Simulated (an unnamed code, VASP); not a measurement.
## Cross-check of As (linear As chain) between VASP and the unnamed code

Aim: how closely do two programs agree when they are given the same cell, functional and k mesh? The cell is taken from a series of runs on this material, whose earlier steps may have relaxed, scaled, displaced or heated it; both programs get it as it stands.

Calculated with the unnamed code; plane waves, with VASP 6.6.1 beside it; PBE.

## (1) The starting structure

The cell holds 14 atoms: 14 As. Its edges and angles: a = 7.500 Å, b = 7.500 Å, c = 36.779 Å, α = 90.0°, β = 90.0°, γ = 90.0°. Vacuum lies along a and b. The structure's axis is c.

## (2) the unnamed code: single point, PBE

The unnamed code runs on its default PAW (the set named soft_2) files.

With cell and atoms fixed, the geometry can't cause a difference; cores, projectors, grids and the points listed under the comparison can.

Contents of input.yaml:

```yaml
crystal:
  lattice:
    - [7.5, 0.0, 0.0]
    - [0.0, 7.5, 0.0]
    - [0.0, 0.0, 36.778866525]
  atoms:
    - { symbol: As, position: [0.5, 0.5, 0.0] }
    - { symbol: As, position: [0.5, 0.5, 0.063271713] }
    - { symbol: As, position: [0.5, 0.5, 0.126543426] }
    - { symbol: As, position: [0.5, 0.5, 0.18981514] }
    - { symbol: As, position: [0.5, 0.5, 0.253086853] }
    - { symbol: As, position: [0.5, 0.5, 0.316358566] }
    - { symbol: As, position: [0.5, 0.5, 0.379630279] }
    - { symbol: As, position: [0.5, 0.5, 0.557098008] }
    - { symbol: As, position: [0.5, 0.5, 0.620369721] }
    - { symbol: As, position: [0.5, 0.5, 0.683641434] }
    - { symbol: As, position: [0.5, 0.5, 0.746913147] }
    - { symbol: As, position: [0.5, 0.5, 0.81018486] }
    - { symbol: As, position: [0.5, 0.5, 0.873456574] }
    - { symbol: As, position: [0.5, 0.5, 0.936728287] }
kpoints:
  mp_grid: { grid: [1, 1, 4] }
scf:
  occupations: { method: fermi_dirac, width: 0.05 }
hamiltonian:
  xc: pbe
output:
  transmission:
    e_range: [-2, 2]
    de: 0.035
    kmesh: [1, 1]
    reduced_basis: true
    leads: [[13, 0]]
  dos: { projected: true, e_range: [-4, 3] }
  write_potential: true
  write_density: true
  volumetric_format: npy
```

The run is started by

```sh
dft run input.yaml --threads 4 --pin off --max-ram 8192MiB --backend cpu --events-out ev --progress --plain --runs-dir out
```

Numbers of over 12 decimals in the logs are rounded to 6 here.

The program printed:

```text
Engine: dft, x86_64-unknown-linux-gnu
Pseudopotentials: kind: paw
Pseudopotential: As, paw, valence charge 15, recommended cutoff 420 eV (normal), As.paw
Functional definition: PBE
  parameter kappa = 0.804
  parameter beta = 0.066725
  exchange = pbe_x(kappa = kappa, mu = beta*pi^2/3)
  correlation = pbe_c(beta = beta)
Crystal: 14 atoms, lattice volume = 2068.811 Å³
Basis set: ecut = 420 eV, 40507 PW (Γ)
Bands: 126, of which v1, the nominal top of the filled ones, is band 105 counted from 1 (104 counted from 0)
Symmetry: 16 space group operations
Space group: P4/mmm (ITA 123), of the structure as read, at distance tolerance 1.3e-4 Å
k-points: 3 of 4
Non-local potential: As, projectors of the file, l = 0: 2, l = 1: 2, l = 2: 3, l = 3: 1
PAW form: soft (Blöchl's): semilocal exchange-correlation on the pseudo side does not see the compensation charge
PAW one-centre angular grid: As, 590 points (default); XC on 64 Gauss nodes
Initial density: superposition of atomic densities (neutral atoms: chi_scale 0, normalization atom), corrected by the library's trained network
Initial wavefunctions: pseudopotential atomic-orbital guess
Functional: x = pbe(κ = 0.804, μ = 0.219515), c = pbe(β = 0.066725)
SCF iter   1: F=—  HF=-67969.978316 eV  |F-HF|=—  |Δ(HF+E_count)|=         —  Δρ=2.91e-3  dr2=1.45e0  ethr=1.77e-3  ⟨swp⟩=5.0  Hψ=1266  notcnv=0  defer=9
preconditioner: auto → LDOS  [insulator: Δε(μ)=0.486 eV  Ē_g=7.388 eV  σ=0.050 eV  W_gap=0.98  n_scr=200 (ndim 8)  ℏωp=6.8 eV  f_vac=0.719  D(μ)=1.21/eV (n_scr^D=2)  ε∞_Penn≈1.9  β→1.0]
SCF iter   2: F=—  HF=-67970.019502 eV  |F-HF|=—  |Δ(HF+E_count)|=   4.12e-2  Δρ=3.18e-3  dr2=1.70e0  ethr=6.90e-4  ⟨swp⟩=3.0  Hψ=598  notcnv=0  defer=19
SCF iter   3: F=—  HF=-67969.878599 eV  |F-HF|=—  |Δ(HF+E_count)|=   1.41e-1  Δρ=3.88e-4  dr2=1.13e-2  ethr=6.90e-4  ⟨swp⟩=3.0  Hψ=482  notcnv=0  defer=19
SCF iter   4: F=—  HF=-67969.878666 eV  |F-HF|=—  |Δ(HF+E_count)|=   6.74e-5  Δρ=2.27e-4  dr2=4.88e-3  ethr=5.40e-6  ⟨swp⟩=2.0  Hψ=671  notcnv=0  defer=19
SCF iter   5: F=—  HF=-67969.878221 eV  |F-HF|=—  |Δ(HF+E_count)|=   4.45e-4  Δρ=5.38e-5  dr2=2.60e-4  ethr=2.33e-6  ⟨swp⟩=2.0  Hψ=417  notcnv=0  defer=19
SCF iter   6: F=—  HF=-67969.878224 eV  |F-HF|=—  |Δ(HF+E_count)|=   2.82e-6  Δρ=1.75e-5  dr2=6.81e-6  ethr=1.24e-7  ⟨swp⟩=2.0  Hψ=422  notcnv=0  defer=19
SCF iter   7: F=—  HF=-67969.877873 eV  |F-HF|=—  |Δ(HF+E_count)|=   3.52e-4  Δρ=5.76e-6  dr2=7.32e-7  ethr=3.24e-9  ⟨swp⟩=2.0  Hψ=482  notcnv=0  defer=19
SCF iter   8: F=-67969.877874 eV  HF=-67969.877874 eV  |F-HF|=5.74e-8  |Δ(HF+E_count)|=   9.81e-7  Δρ=1.64e-6  dr2=8.03e-8  ethr=4.76e-11  ⟨swp⟩=11.3  Hψ=1132  notcnv=0
SCF 1 converged in 8 iterations: F = -67969.877874 eV  dr2 = 8.03e-8
  greatest PAW one-centre occupation: 0.999 electrons in one spin orbital (limit 2), on the As atom at site 7 (counted from 0), in its partial waves of l = 2
transmission: 46 of 276 steps passed
transmission: 92 of 276 steps passed
[...]
transmission: 276 of 276 steps passed
WARN: The output density's exchange-correlation potential varies sharply where the density is thin. Do not read a vacuum level from v_tot or v_xc, or from such a field of the output density. On a cell that repeats whose density bears no net charge and no dipole along the vacuum's axis use v_es (v_loc + v_h of the components); under efield.dipole_correction with no amplitude use v_es + v_field, which holds any externa [...]
SCF converged after 8 iterations
Free energy (F): -67969.877874 eV
Harris-Foulkes:  -67969.877874 eV  (|F-HF|=5.74e-8)
Internal energy: -67969.849876 eV  (E = F + TS)
E sigma→0 (E₀):  -67969.863875 eV
Entropy (-TS):   -0.027998 eV (-2.000 meV/atom)
Fermi energy:    -2.912346 eV
--- Per-component energies (eV) ---
  E_band       = -5937.919756
  E_kinetic    = 1412.531826
  E_local      = -61286.131409  (includes V_loc(G=0)·N_el)
  E_nonlocal   = -9392.619942
  E_hartree    = 30569.913332
  E_xc         = -1087.290585
  E_vxc        = -1077.724505  (∫ρ·V_xc dr)
  E_paw        = -25681.428911  (= ΣΔE_a)
  E_vpaw       = 3266.226763  (= ΣTr[D̂ρ^β])
  E_aug_tail   = 0.000121  (compensation charges beyond the density's cutoff)
  E_ewald      = -2504.824308
  E_smearing   = -0.027998  (= −TS)
  E_closure    = -0.000000  (closes the sum)
  Σ components = -67969.877874   (vs F -67969.877874, Δ=0.00e0)
--- Band table (eV) ---
  k-point 0: bands = [... 101 lower, -3.5819, -3.4774, -3.1275, -3.1275, -2.6975, -2.6975, -2.2555, -2.1601, ... 17 higher]
  k-point 1: bands = [... 101 lower, -3.5814, -3.4709, -3.1283, -3.1283, -2.6964, -2.6964, -2.2674, -2.1615, ... 17 higher]
  k-point 2: bands = [... 101 lower, -3.5809, -3.4644, -3.1292, -3.1292, -2.6953, -2.6953, -2.2793, -2.1628, ... 17 higher]
--- Transmission ---
  basis      : 497 plane waves across, 46 finite elements along
  points     : 1, standing for a mesh of 1 x 1
  filling    : by the input's occupations and mesh, since the crystals that have channels conduct as metals do. If one of these is a semiconductor, that mesh has misplaced its level
  energies   : 115 from -2.000000 to 1.990000 eV about the Fermi level, 0.035000 eV apart; the leads are filled to 0.000000 eV, and channels, transmission and decay are at -0.005000 eV
  crystal 0  : As1, at the sites [13, 0], period 2.3271 Å, over 32.58 Å; its Hamiltonian steps by up to 73.9 meV: too much for a lead, lay more layers or, if its atoms are ordered, name the step of that order
    offset         : up to 0.0000 Å between an atom of the period and one for which it stands
    filled         : 0.3 meV over the level at which it is neutral
    channels       : 3.000000e0 a spin
    conductance    : 4.1323e14 S/m² at 300 K; may be off by some 0.0 % by where its bands' edges are placed, 0.0 % from the distance to neutral
  junction   : crystal 0 to crystal 0, -0.47 to 33.99 Å
    transmission   : 6.091761e-4 a spin
    error estimate : 1.577336e-7 a spin from the reduction of the transverse basis, at the most 7.972005e-7 at 1.955000 eV
    conductance    : 8.4217e10 S/m² at 300 K (8.4258e10 on every other energy)
    error estimate : 0.0 % from the energy spacing and 0.0 % from band edges of the leads and from resonances (wavevectors taken as independent; lower de), 0.0 % from the reduction of the transverse basis, 13.0 % from the steps of its leads' Hamiltonians or their offsets (lay more layers), 0.0 % from the distance to neutral
    resistance     : 1.1872e1 Ω µm² beyond half of each lead's own
```

Wall time 13 s (4 threads of AMD EPYC 9R45 (Zen 5), shared host); peak memory 3.8 GiB.

## (3) VASP: single point, PBE

The same cell, functional, mesh and smearing now go to VASP, with its own data sets.

Lines of VASP's logs that name or quote its potential files are left out.

Contents of INCAR:

```
SYSTEM = As
PREC = Accurate
ENCUT = 400
EDIFF = 1E-06
NELM = 120
ISMEAR = -1
SIGMA = 0.05
LREAL = .FALSE.
ALGO = Normal
GGA = PE
NBANDS = 49
LORBIT = 11
LWAVE = .FALSE.
LCHARG = .FALSE.
ISIF = 2
LASPH = .TRUE.
GGA_COMPAT = .FALSE.
EFERMI = MIDGAP
KPAR = 2
```

Contents of POSCAR:

```
As
1.0
    7.5000000000      0.0000000000      0.0000000000
    0.0000000000      7.5000000000      0.0000000000
    0.0000000000      0.0000000000     36.7788665250
As
14
Direct
    0.5000000000      0.5000000000      0.0000000000
    0.5000000000      0.5000000000      0.0632717130
    0.5000000000      0.5000000000      0.1265434265
    0.5000000000      0.5000000000      0.1898151400
    0.5000000000      0.5000000000      0.2530868530
    0.5000000000      0.5000000000      0.3163585660
    0.5000000000      0.5000000000      0.3796302790
    0.5000000000      0.5000000000      0.5570980080
    0.5000000000      0.5000000000      0.6203697210
    0.5000000000      0.5000000000      0.6836414340
    0.5000000000      0.5000000000      0.7469131470
    0.5000000000      0.5000000000      0.8101848605
    0.5000000000      0.5000000000      0.8734565740
    0.5000000000      0.5000000000      0.9367282870
```

Contents of KPOINTS:

```
Automatic mesh
0
Gamma
1 1 4
0 0 0
```

The projector-augmented-wave data sets are As (PBE family, release 64).

The run is started by

```sh
mpirun -np 4 vasp_std
```

The program printed:

```text
[banner, memory and clock lines left out]
running    4 mpi-ranks, on    1 nodes
 distrk:  each k-point on    2 cores,    2 groups
 distr:  one band on    1 cores,    2 groups

 POSCAR found type information on POSCAR As
 POSCAR found :  1 types and      14 ions
 LDA part: xc-table for (Slater+PW92), standard interpolation
|                                                                             |
|           W    W    AA    RRRRR   N    N  II  N    N   GGGG   !!!           |
|           W    W   A  A   R    R  NN   N  II  NN   N  G    G  !!!           |
|           W    W  A    A  R    R  N N  N  II  N N  N  G       !!!           |
|           W WW W  AAAAAA  RRRRR   N  N N  II  N  N N  G  GGG   !            |
|           WW  WW  A    A  R   R   N   NN  II  N   NN  G    G                |
|           W    W  A    A  R    R  N    N  II  N    N   GGGG   !!!           |
|                                                                             |
|     The number of bands has been changed from the values supplied in        |
|     The orbitals not found in the WAVECAR file will be initialized with     |
|     random numbers, which is usually adequate. For correlated               |
|     calculations, however, you should redo the groundstate calculation.     |
|     I found NBANDS = 49. Now, NBANDS = 50.                                  |
|                                                                             |

 POSCAR, INCAR and KPOINTS ok, starting setup
 FFT: planning ... GRIDC
 FFT: planning ... GRID_SOFT
 FFT: planning ... GRID
 WAVECAR not read
 entering main loop
       N       E                     dE             d eps       ncg     rms          rms(c)
DAV:   1     0.433868260118E+03    0.43387E+03   -0.16256E+04   300   0.728E+02
DAV:   2     0.335258154869E+02   -0.40034E+03   -0.38762E+03   456   0.153E+02
DAV:   3    -0.464408997415E+02   -0.79967E+02   -0.78841E+02   360   0.667E+01
DAV:   4    -0.499191391431E+02   -0.34782E+01   -0.34237E+01   368   0.182E+01
DAV:   5    -0.499961052021E+02   -0.76966E-01   -0.76442E-01   408   0.254E+00    0.742E+00
DAV:   6    -0.498396318883E+02    0.15647E+00   -0.34007E+00   448   0.411E+00    0.473E+00
DAV:   7    -0.517511438792E+02   -0.19115E+01   -0.14525E+01   448   0.111E+01    0.613E+00
DAV:   8    -0.493838751044E+02    0.23673E+01   -0.95836E+00   448   0.800E+00    0.133E+00
DAV:   9    -0.493667236269E+02    0.17151E-01   -0.66225E-01   344   0.272E+00    0.631E-01
DAV:  10    -0.493686931809E+02   -0.19696E-02   -0.72311E-02   384   0.800E-01    0.471E-01
DAV:  11    -0.493667624452E+02    0.19307E-02   -0.21039E-03   368   0.148E-01    0.398E-01
DAV:  12    -0.493642280063E+02    0.25344E-02   -0.81156E-03   312   0.293E-01    0.166E-01
DAV:  13    -0.493653472041E+02   -0.11192E-02   -0.26228E-03   360   0.156E-01    0.134E-01
DAV:  14    -0.493658102582E+02   -0.46305E-03   -0.23508E-04   368   0.506E-02    0.105E-01
[...]
DAV:  19    -0.493692535438E+02   -0.95978E-04   -0.10862E-05   384   0.970E-03    0.137E-02
DAV:  20    -0.493692832010E+02   -0.29657E-04   -0.17269E-06   240   0.418E-03    0.883E-03
DAV:  21    -0.493693429825E+02   -0.59782E-04   -0.11429E-05   358   0.919E-03    0.272E-03
DAV:  22    -0.493693539598E+02   -0.10977E-04   -0.68650E-07   256   0.264E-03    0.209E-03
DAV:  23    -0.493693675676E+02   -0.13608E-04   -0.17975E-06   252   0.288E-03    0.108E-03
DAV:  24    -0.493693704827E+02   -0.29150E-05   -0.22155E-07   248   0.111E-03    0.758E-04
DAV:  25    -0.493693726493E+02   -0.21666E-05   -0.13574E-07   176   0.948E-04    0.337E-04
DAV:  26    -0.493693736406E+02   -0.99136E-06   -0.77826E-08   168   0.693E-04
   1 F= -.49369374E+02 E0= -.49355357E+02  d E =-.280343E-01
```

From OUTCAR (step 3):

```text
ion  position               nearest neighbor table
   1  0.500  0.500  0.000-   2 2.33  14 2.33
   2  0.500  0.500  0.063-   1 2.33   3 2.33
   3  0.500  0.500  0.127-   2 2.33   4 2.33
   4  0.500  0.500  0.190-   5 2.33   3 2.33
   5  0.500  0.500  0.253-   4 2.33   6 2.33
   6  0.500  0.500  0.316-   5 2.33   7 2.33
   7  0.500  0.500  0.380-   6 2.33
   8  0.500  0.500  0.557-   9 2.33
   9  0.500  0.500  0.620-  10 2.33   8 2.33
  10  0.500  0.500  0.684-   9 2.33  11 2.33
  11  0.500  0.500  0.747-  10 2.33  12 2.33
  12  0.500  0.500  0.810-  11 2.33  13 2.33
  13  0.500  0.500  0.873-  14 2.33  12 2.33
  14  0.500  0.500  0.937-   1 2.33  13 2.33

  LATTYP: Found a simple tetragonal cell.
 ALAT       =     7.5000000000
 C/A-ratio  =     4.9038488700

 Subroutine GETGRP returns: Found 16 space group operations
 (whereof  8 operations were pure point group operations)

The static configuration has the point symmetry C_4v.
 The point group associated with its full space group is D_4h.

 Found      3 irreducible k-points:

   k-points           NKPTS =      3   k-points in BZ     NKDIM =      3   number of bands    NBANDS=     50

   dimension x,y,z NGX =    50 NGY =   50 NGZ =  240
   dimension x,y,z NGXF=   100 NGYF=  100 NGZF=  480

   ENCUT  =  400.0 eV  29.40 Ry    5.42 a.u.  12.23 12.23 59.98*2*pi/ulx,y,z

   NELECT =      70.0000    total number of electrons

 k-points in reciprocal lattice and weights: Automatic mesh
   0.00000000  0.00000000  0.00000000       0.250
   0.00000000  0.00000000  0.25000000       0.500
   0.00000000  0.00000000  0.50000000       0.250

 average (electrostatic) potential at core
       1 -58.3107       2 -58.4556       3 -58.2078       4 -58.4748       5 -58.2313
       6 -58.4389       7 -58.3139       8 -58.3139       9 -58.4389      10 -58.2313
      11 -58.4748      12 -58.2078      13 -58.4556      14 -58.3107

 E-fermi :  -3.6834

 k-point     1 :       0.0000    0.0000    0.0000
  band No.  band energies     occupation
    ...
     31      -4.3532      2.00000
     32      -4.3532      2.00000
     33      -4.2416      1.99997
     34      -3.8986      1.97329
     35      -3.8986      1.97329
     36      -3.4686      0.02688
     37      -3.4686      0.02688
     38      -3.0202      0.00000
     39      -2.9306      0.00000
     40      -2.9306      0.00000
    ...

 k-point     2 :       0.0000    0.0000    0.2500
  band No.  band energies     occupation
    ...
     31      -4.3527      2.00000
     32      -4.3527      2.00000
     33      -4.2351      1.99997
     34      -3.8994      1.97371
     35      -3.8994      1.97371
     36      -3.4675      0.02630
     37      -3.4675      0.02630
     38      -3.0322      0.00000
     39      -2.9319      0.00000
     40      -2.9319      0.00000
    ...

 k-point     3 :       0.0000    0.0000    0.5000
  band No.  band energies     occupation
    ...
     31      -4.3523      2.00000
     32      -4.3523      2.00000
     33      -4.2285      1.99996
     34      -3.9002      1.97413
     35      -3.9002      1.97413
     36      -3.4664      0.02574
     37      -3.4664      0.02574
     38      -3.0440      0.00001
     39      -2.9332      0.00000
     40      -2.9332      0.00000
    ...

  Total        1.4374700      1.4374700     -3.7844444      0.0000000      0.0000000      0.0000000
  in kB        1.1132392      1.1132392     -2.9308382      0.0000000      0.0000000      0.0000000
  external PRESSURE =      -0.2347866 kB  Pullay stress =       0.0000000 kB

  energy-cutoff  :      400.00
  volume of cell :     2068.81
      direct lattice vectors                 reciprocal lattice vectors
     7.500000000  0.000000000  0.000000000     0.133333333  0.000000000  0.000000000
     0.000000000  7.500000000  0.000000000     0.000000000  0.133333333  0.000000000
     0.000000000  0.000000000 36.778866525     0.000000000  0.000000000  0.027189527

 POSITION                                       TOTAL-FORCE (eV/Angst)
 -----------------------------------------------------------------------------------
      3.75000      3.75000      0.00000        -0.000000      0.000000      0.010489
      3.75000      3.75000      2.32706        -0.000000     -0.000000     -0.390807
      3.75000      3.75000      4.65412        -0.000000      0.000000      0.811665
      3.75000      3.75000      6.98119        -0.000000     -0.000000     -0.694159
      3.75000      3.75000      9.30825        -0.000000     -0.000000     -0.472385
      3.75000      3.75000     11.63531         0.000000      0.000000      2.987712
      3.75000      3.75000     13.96237         0.000000      0.000000     -2.171802
      3.75000      3.75000     20.48943        -0.000000     -0.000000      2.171802
      3.75000      3.75000     22.81650        -0.000000     -0.000000     -2.987712
      3.75000      3.75000     25.14356        -0.000000      0.000000      0.472385
      3.75000      3.75000     27.47062         0.000000      0.000000      0.694159
      3.75000      3.75000     29.79768        -0.000000      0.000000     -0.811665
      3.75000      3.75000     32.12474        -0.000000      0.000000      0.390807
      3.75000      3.75000     34.45180         0.000000     -0.000000     -0.010489
 -----------------------------------------------------------------------------------
    total drift:                                0.000000     -0.000000      0.000012

  FREE ENERGIE OF THE ION-ELECTRON SYSTEM (eV)
  ---------------------------------------------------
  free  energy   TOTEN  =       -49.3693736406 eV

  energy  without entropy=      -49.3413393811  energy(sigma->0) =      -49.35535651

 total charge
# of ion       s       p       d       tot
------------------------------------------
    1        1.298   1.366   0.037   2.702
    2        1.319   1.321   0.043   2.683
    3        1.291   1.384   0.035   2.710
    4        1.304   1.342   0.040   2.687
    5        1.320   1.340   0.041   2.701
    6        1.279   1.373   0.038   2.690
    7        1.309   1.290   0.018   2.617
    8        1.309   1.290   0.018   2.617
    9        1.279   1.373   0.038   2.690
   10        1.320   1.340   0.041   2.701
   11        1.304   1.342   0.040   2.687
   12        1.291   1.384   0.035   2.710
   13        1.319   1.321   0.043   2.683
   14        1.298   1.366   0.037   2.702
--------------------------------------------------
tot         18.242  18.833   0.505  37.580
```

## (4) Comparison

Known differences besides the potentials themselves: the data sets hold 210 valence electrons in the unnamed code (on its default PAW (the set named soft_2) files) and 70 in VASP; the cutoff is 420 eV in the unnamed code and 400 eV in VASP. Total energies have different zeros and are not compared.

Both answers:

```
              quantity  unnamed  VASP  difference
gap on the k mesh (eV)   0.430  0.430       0.000
```

A gap on the mesh is an upper bound, since the band edges may lie between its points.

## (5) Outcome

* difference in gap on the k mesh (single point, PBE): 7.0e-5 eV

The difference in gap on the k mesh is 7.0e-5 eV (single point, PBE), within the 0.08 eV picked in this series as the mark of a large difference. The data sets hold unlike numbers of valence electrons (210 in the unnamed code and 70 in VASP), so part of the differences may come from the potentials. How closely two codes agree says nothing of how well the functional describes the real material.

[Lines on the potential files, build, host, timing and source positions are cut from VASP's logs without a mark.]

[Logs are printed without paths, hosts, clocks, repeated set-up lines and the standing remarks that a program may print on its own settings, such as how far it seeks lower states.]

[Hosts, paths, dates, database ids (printed as entryN), source tags and the programs' standing remarks are cut or masked in the printed files.]

[VASP runs that did not converge can be left out without a line of their own.]
